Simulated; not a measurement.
Runs of the program on TiO. It takes space group P4/mmm (No. 123, tetragonal). The conventional cell has a = 3.009 Å, b = 3.009 Å, c = 3.680 Å, α = 90.00°, β = 90.00°, γ = 90.00°. Ti (site symmetry 4/mmm) is surrounded by 2 O at 1.84 Å. O (site symmetry 4/mmm) is surrounded by 2 Ti at 1.84 Å. The cell was built by a generator and needn't be a form met in nature.

| share of exact exchange | gap on the mesh (eV) | pressure (GPa) |
| --- | --- | --- |
| 0.05 | none | (a) |
| 0.15 | none | -2.0 |
| 0.2 | none | -2.8 |
| 0.1 | none | -1.2 |
| 0.3 | (b) | -4.7 |
| 0.25 | none | -4.1 |

Alike in all rows: task single point; level HSE06 form with a typed share of exact exchange; potentials or basis built-in PAW; no spin polarisation; cell as given; k mesh 5 × 5 × 4; cutoff (eV) 420; smearing fermi-dirac 0.05 eV; the mesh is coarse, so values aren't converged.

Fill in the values left out.

(a) -0.4; (b) 0.23.

Caveats: all runs use coarse meshes; the PAW data sets come from PBE, with cores solved anew for the run's functional, which leaves a small shift of forces and pressure; the thresholds are loose for stress; odd divisions of the mesh miss points on the zone boundary, where band edges often lie, so the gap on the mesh can be too wide (some runs).

A k mesh can miss the band edges.

A gap of «none» marks a metal or a gap under the smearing width.

Run times: 6 timed runs behind this (inputs of 2 atoms) took 20 to 25 s of wall time each (median 21 s), on one thread of Intel Xeon at 2.3 GHz. Launch command: `dft run input.yaml --threads 1 --pin off --max-ram 3584MiB --backend cpu --events-out ev --progress --plain --runs-dir out`. The hosts were shared, so the times are rough. The program was a development build.
